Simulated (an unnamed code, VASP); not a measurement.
# ZnSe (ZnSe(110), zinc blende) in two plane-wave programs

Aim: how closely do two programs agree when they are given the same cell, functional and k mesh? The cell is taken from a series of runs on this material, whose earlier steps may have relaxed, scaled, displaced or heated it; both programs get it as it stands.

Program: the unnamed code. Level of theory: plane waves, with VASP 6.6.1 beside it; PBE. Results are calculated unless marked as measured.

## Step 1: The starting structure

The cell holds 22 atoms: 11 Se and 11 Zn. Cell: a = 4.008 Å, b = 5.668 Å, c = 44.039 Å, α = 90.0°, β = 90.0°, γ = 90.0°. Vacuum lies along c.

## Step 2: VASP: single point, PBE

With cell and atoms fixed, the geometry can't cause a difference; cores, projectors, grids and the points listed under the comparison can.

Lines of VASP's logs that name or quote its potential files are left out.

Contents of INCAR:

```
SYSTEM = ZnSe
PREC = Accurate
ENCUT = 400
EDIFF = 1E-06
NELM = 120
ISMEAR = -1
SIGMA = 0.01
LREAL = .FALSE.
ALGO = Normal
GGA = PE
NBANDS = 122
LORBIT = 11
LWAVE = .FALSE.
LCHARG = .FALSE.
ISIF = 2
LDIPOL = .TRUE.
IDIPOL = 3
DIPOL = 0.5 0.5 0.5
LVHAR = .TRUE.
LASPH = .TRUE.
GGA_COMPAT = .FALSE.
EFERMI = MIDGAP
NELMDL = -8
KPAR = 4
```

Contents of POSCAR:

```
ZnSe
1.0
    4.0078812358      0.0000000000      0.0000000000
    0.0000000000      5.6680000000      0.0000000000
    0.0000000000      0.0000000000     44.0394061788
Se Zn
11 11
Direct
    0.5000000000      0.5000000000      0.2724832381
    0.0000000000      0.0000000000      0.3179865905
    0.5000000000      0.5000000000      0.3634899429
    0.0000000000      0.0000000000      0.4089932952
    0.5000000000      0.5000000000      0.4544966476
    0.0000000000      0.0000000000      0.5000000000
    0.5000000000      0.5000000000      0.5455033524
    0.0000000000      0.0000000000      0.5910067048
    0.5000000000      0.5000000000      0.6365100571
    0.0000000000      0.0000000000      0.6820134095
    0.5000000000      0.5000000000      0.7275167619
    0.0000000000      0.7500000000      0.2724832381
    0.5000000000      0.2500000000      0.3179865905
    0.0000000000      0.7500000000      0.3634899429
    0.5000000000      0.2500000000      0.4089932952
    0.0000000000      0.7500000000      0.4544966476
    0.5000000000      0.2500000000      0.5000000000
    0.0000000000      0.7500000000      0.5455033524
    0.5000000000      0.2500000000      0.5910067048
    0.0000000000      0.7500000000      0.6365100571
    0.5000000000      0.2500000000      0.6820134095
    0.0000000000      0.7500000000      0.7275167619
```

Contents of KPOINTS:

```
Automatic mesh
0
Gamma
8 6 1
0 0 0
```

PAW data sets: Se and Zn (PBE family, release 64).

The run is started by

```bash
$ mpirun -np 4 vasp_std
```

Numbers of over 12 decimals in the logs are rounded to 6 here.

Output:

```text
[banner, memory and clock lines left out]
running    4 mpi-ranks, on    1 nodes
 distrk:  each k-point on    1 cores,    4 groups
 distr:  one band on    1 cores,    1 groups

 POSCAR found type information on POSCAR SeZn
 POSCAR found :  2 types and      22 ions
|                                                                             |
|               ----> ADVICE to this user running VASP <----                  |
|                                                                             |
|     You have a (more or less) 'large supercell' and for larger cells it     |
|     might be more efficient to use real-space projection operators.         |
|     Therefore, try LREAL= Auto in the INCAR file.                           |
|     Mind: For very accurate calculation, you might also keep the            |
|     reciprocal projection scheme (i.e. LREAL=.FALSE.).                      |
|                                                                             |

 LDA part: xc-table for (Slater+PW92), standard interpolation
 POSCAR, INCAR and KPOINTS ok, starting setup
 FFT: planning ... GRIDC
 FFT: planning ... GRID_SOFT
 FFT: planning ... GRID
 WAVECAR not read
 entering main loop
       N       E                     dE             d eps       ncg     rms          rms(c)
DAV:   1     0.134416260954E+04    0.13442E+04   -0.73443E+04  4984   0.126E+03
DAV:   2     0.117926464189E+03   -0.12262E+04   -0.11756E+04  5432   0.317E+02
DAV:   3    -0.587585441495E+02   -0.17669E+03   -0.17508E+03  5506   0.129E+02
DAV:   4    -0.680493468331E+02   -0.92908E+01   -0.92435E+01  5656   0.266E+01
DAV:   5    -0.682729600696E+02   -0.22361E+00   -0.22338E+00  5648   0.379E+00
DAV:   6    -0.682794453450E+02   -0.64853E-02   -0.64828E-02  5616   0.644E-01
DAV:   7    -0.682796815199E+02   -0.23617E-03   -0.23612E-03  5640   0.117E-01
DAV:   8    -0.682796910219E+02   -0.95020E-05   -0.95007E-05  5616   0.235E-02    0.156E+01
DAV:   9    -0.644874377153E+02    0.37923E+01   -0.82733E+00  6868   0.348E+01    0.119E+01
DAV:  10    -0.644561446201E+02    0.31293E-01   -0.77525E+00  5440   0.738E+00    0.380E+00
DAV:  11    -0.644016914588E+02    0.54453E-01   -0.46814E-01  5720   0.744E+00    0.118E+00
DAV:  12    -0.643975859068E+02    0.41056E-02   -0.11882E-01  6024   0.389E+00    0.459E-01
DAV:  13    -0.643987519537E+02   -0.11660E-02   -0.18125E-02  5488   0.143E+00    0.237E-01
DAV:  14    -0.644003053652E+02   -0.15534E-02   -0.54733E-03  5400   0.364E-01    0.123E-01
[...]
DAV:  24    -0.644016519226E+02   -0.21234E-04   -0.11315E-06  3664   0.690E-03    0.843E-04
DAV:  25    -0.644016583279E+02   -0.64053E-05   -0.18483E-07  3648   0.345E-03    0.513E-04
DAV:  26    -0.644016675801E+02   -0.92522E-05   -0.18679E-07  3448   0.189E-03    0.428E-04
DAV:  27    -0.644016731440E+02   -0.55639E-05   -0.90431E-08  3528   0.168E-03    0.279E-04
DAV:  28    -0.644016764054E+02   -0.32615E-05   -0.46319E-08  3446   0.116E-03    0.154E-04
DAV:  29    -0.644016778003E+02   -0.13949E-05   -0.14106E-08  3416   0.581E-04    0.155E-04
DAV:  30    -0.644016789457E+02   -0.11454E-05   -0.14733E-08  3368   0.100E-03    0.111E-04
DAV:  31    -0.644016791991E+02   -0.25340E-06   -0.34747E-09  3248   0.422E-04
   1 F= -.64401679E+02 E0= -.64401679E+02  d E =0.000000E+00
```

Parts of OUTCAR (step 2):

```text
ion  position               nearest neighbor table
   1  0.500  0.500  0.272-  12 2.45  12 2.45  13 2.45
   2  0.000  0.000  0.318-  13 2.45  13 2.45  12 2.45  14 2.45
   3  0.500  0.500  0.363-  15 2.45  14 2.45  14 2.45  13 2.45
   4  0.000  0.000  0.409-  14 2.45  15 2.45  15 2.45  16 2.45
   5  0.500  0.500  0.454-  16 2.45  16 2.45  17 2.45  15 2.45
   6  0.000  0.000  0.500-  17 2.45  17 2.45  18 2.45  16 2.45
   7  0.500  0.500  0.546-  18 2.45  18 2.45  17 2.45  19 2.45
   8  0.000  0.000  0.591-  20 2.45  19 2.45  19 2.45  18 2.45
   9  0.500  0.500  0.637-  19 2.45  20 2.45  20 2.45  21 2.45
  10  0.000  0.000  0.682-  21 2.45  21 2.45  22 2.45  20 2.45
  11  0.500  0.500  0.728-  22 2.45  22 2.45  21 2.45
  12  0.000  0.750  0.272-   1 2.45   1 2.45   2 2.45
  13  0.500  0.250  0.318-   2 2.45   2 2.45   1 2.45   3 2.45
  14  0.000  0.750  0.363-   4 2.45   3 2.45   3 2.45   2 2.45
  15  0.500  0.250  0.409-   3 2.45   4 2.45   4 2.45   5 2.45
  16  0.000  0.750  0.454-   5 2.45   5 2.45   6 2.45   4 2.45
  17  0.500  0.250  0.500-   6 2.45   6 2.45   7 2.45   5 2.45
  18  0.000  0.750  0.546-   7 2.45   7 2.45   6 2.45   8 2.45
  19  0.500  0.250  0.591-   9 2.45   8 2.45   8 2.45   7 2.45
  20  0.000  0.750  0.637-   8 2.45   9 2.45   9 2.45  10 2.45
  21  0.500  0.250  0.682-  10 2.45  10 2.45  11 2.45   9 2.45
  22  0.000  0.750  0.728-  11 2.45  11 2.45  10 2.45

  LATTYP: Found a simple orthorhombic cell.
 ALAT       =     4.0078812358
 B/A-ratio  =     1.4142135624
 C/A-ratio  =    10.9882013932

 Subroutine GETGRP returns: Found  4 space group operations
 (whereof  4 operations were pure point group operations)

The static configuration has the point symmetry C_2v.

 Found     20 irreducible k-points:

   k-points           NKPTS =     20   k-points in BZ     NKDIM =     20   number of bands    NBANDS=    122

   dimension x,y,z NGX =    28 NGY =   40 NGZ =  288
   dimension x,y,z NGXF=    56 NGYF=   80 NGZF=  576

   ENCUT  =  400.0 eV  29.40 Ry    5.42 a.u.   6.54  9.24 71.82*2*pi/ulx,y,z

   NELECT =     198.0000    total number of electrons

 k-points in reciprocal lattice and weights: Automatic mesh
   0.00000000  0.00000000  0.00000000       0.021
   0.12500000  0.00000000  0.00000000       0.042
   0.25000000  0.00000000  0.00000000       0.042
   0.37500000  0.00000000  0.00000000       0.042
   0.50000000  0.00000000  0.00000000       0.021
   0.00000000  0.16666667  0.00000000       0.042
   0.12500000  0.16666667  0.00000000       0.083
   0.25000000  0.16666667  0.00000000       0.083
   0.37500000  0.16666667  0.00000000       0.083
[...]
0.37500000  0.50000000  0.00000000       0.042
   0.50000000  0.50000000  0.00000000       0.021

 dipolmoment           0.000000      0.000000     -0.000000 electrons x Angstroem

 average (electrostatic) potential at core
       1 -58.8526       2 -59.4713       3 -59.3398       4 -59.4172       5 -59.3923
       6 -59.4083       7 -59.3923       8 -59.4172       9 -59.3398      10 -59.4713
      11 -58.8526      12 -40.6209      13 -40.4377      14 -40.5446      15 -40.5000
      16 -40.5237      17 -40.5144      18 -40.5237      19 -40.5000      20 -40.5446
      21 -40.4377      22 -40.6209

 E-fermi :  -1.2213

 k-point     1 :       0.0000    0.0000    0.0000
  band No.  band energies     occupation
    ...
     95      -1.9179      2.00000
     96      -1.8548      2.00000
     97      -1.8541      2.00000
     98      -1.8174      2.00000
     99      -1.7976      2.00000
    100      -0.6450      0.00000
    101      -0.3042      0.00000
    102       0.4580      0.00000
    103       1.1499      0.00000
    104       1.3312      0.00000
    ...

 k-point     2 :       0.1250    0.0000    0.0000
  band No.  band energies     occupation
    ...
     95      -2.3778      2.00000
     96      -2.2421      2.00000
     97      -2.1819      2.00000
     98      -1.9873      2.00000
     99      -1.9168      2.00000
    100      -0.0767      0.00000
    101       0.0635      0.00000
    102       0.9015      0.00000
    103       1.5475      0.00000
    104       1.7325      0.00000
    ...

 k-point     3 :       0.2500    0.0000    0.0000
  band No.  band energies     occupation
    ...
     95      -2.8385      2.00000
     96      -2.7252      2.00000
     97      -2.4784      2.00000
     98      -2.1876      2.00000
     99      -2.0494      2.00000
    100       0.3574      0.00000
    101       0.3999      0.00000
    102       1.6066      0.00000
    103       2.0264      0.00000
    104       2.0687      0.00000
    ...

  Total        3.7993982      3.6093494      5.3380599      0.0000000      0.0000000      0.0000000
  in kB        6.0847012      5.7803398      8.5488537      0.0000000      0.0000000      0.0000000
  external PRESSURE =       6.8046316 kB  Pullay stress =       0.0000000 kB

  energy-cutoff  :      400.00
  volume of cell :     1000.43
      direct lattice vectors                 reciprocal lattice vectors
     4.007881236  0.000000000  0.000000000     0.249508391  0.000000000  0.000000000
     0.000000000  5.668000000  0.000000000     0.000000000  0.176429076  0.000000000
     0.000000000  0.000000000 44.039406179     0.000000000  0.000000000  0.022706937

 POSITION                                       TOTAL-FORCE (eV/Angst)
 -----------------------------------------------------------------------------------
      2.00394      2.83400     12.00000         0.000000      0.445478     -1.027954
      0.00000      0.00000     14.00394         0.000000      0.384449     -0.344797
      2.00394      2.83400     16.00788         0.000000      0.022059      0.113203
      0.00000      0.00000     18.01182         0.000000      0.016180     -0.040336
      2.00394      2.83400     20.01576         0.000000     -0.002918      0.015935
      0.00000      0.00000     22.01970         0.000000      0.003443     -0.000000
      2.00394      2.83400     24.02364         0.000000     -0.002918     -0.015935
      0.00000      0.00000     26.02758         0.000000      0.016180      0.040336
      2.00394      2.83400     28.03152         0.000000      0.022059     -0.113203
      0.00000      0.00000     30.03547         0.000000      0.384449      0.344797
      2.00394      2.83400     32.03941         0.000000      0.445478      1.027954
      0.00000      4.25100     12.00000         0.000000     -0.975028      0.921423
      2.00394      1.41700     14.00394        -0.000000      0.220064     -0.004790
      0.00000      4.25100     16.00788         0.000000     -0.143476      0.056484
      2.00394      1.41700     18.01182        -0.000000      0.046388     -0.019430
      0.00000      4.25100     20.01576         0.000000     -0.022484      0.007554
      2.00394      1.41700     22.01970         0.000000      0.015135     -0.000000
      0.00000      4.25100     24.02364         0.000000     -0.022484     -0.007554
      2.00394      1.41700     26.02758        -0.000000      0.046388      0.019430
      0.00000      4.25100     28.03152         0.000000     -0.143476     -0.056484
      2.00394      1.41700     30.03547        -0.000000      0.220064      0.004790
      0.00000      4.25100     32.03941         0.000000     -0.975028     -0.921423
 -----------------------------------------------------------------------------------
    total drift:                                0.000000     -0.000090      0.000000

  FREE ENERGIE OF THE ION-ELECTRON SYSTEM (eV)
  ---------------------------------------------------
  free  energy   TOTEN  =       -64.4016791991 eV

  energy  without entropy=      -64.4016791991  energy(sigma->0) =      -64.40167920

 vacuum level on the upper side and lower side of the slab         3.402         3.402

 total charge
# of ion       s       p       d       tot
------------------------------------------
    1        1.447   2.374   0.022   3.842
    2        1.441   2.416   0.031   3.887
    3        1.438   2.428   0.030   3.896
    4        1.437   2.427   0.030   3.894
    5        1.437   2.429   0.030   3.896
    6        1.437   2.428   0.030   3.895
    7        1.437   2.429   0.030   3.896
    8        1.437   2.427   0.030   3.894
    9        1.438   2.428   0.030   3.896
   10        1.441   2.416   0.031   3.887
   11        1.447   2.374   0.022   3.842
   12        0.556   0.344   9.779  10.679
   13        0.535   0.444   9.783  10.762
   14        0.534   0.445   9.784  10.763
   15        0.535   0.447   9.784  10.766
   16        0.534   0.447   9.784  10.765
   17        0.534   0.447   9.784  10.766
   18        0.534   0.447   9.784  10.765
   19        0.535   0.447   9.784  10.766
   20        0.534   0.445   9.784  10.763
   21        0.535   0.444   9.783  10.762
   22        0.556   0.344   9.779  10.679
--------------------------------------------------
tot         21.757  31.275 107.930 160.961

[... 3 further parts left out ...]
```

[end of part 1 of 2]

[Lines on the potential files, build, host, timing and source positions are cut from VASP's logs without a mark.]

[Logs are printed without paths, hosts, clocks, repeated set-up lines and the standing remarks that a program may print on its own settings, such as how far it seeks lower states.]

[Hosts, paths, dates, database ids (printed as entryN), source tags and the programs' standing remarks are cut or masked in the printed files.]

[VASP runs that did not converge can be left out without a line of their own.]
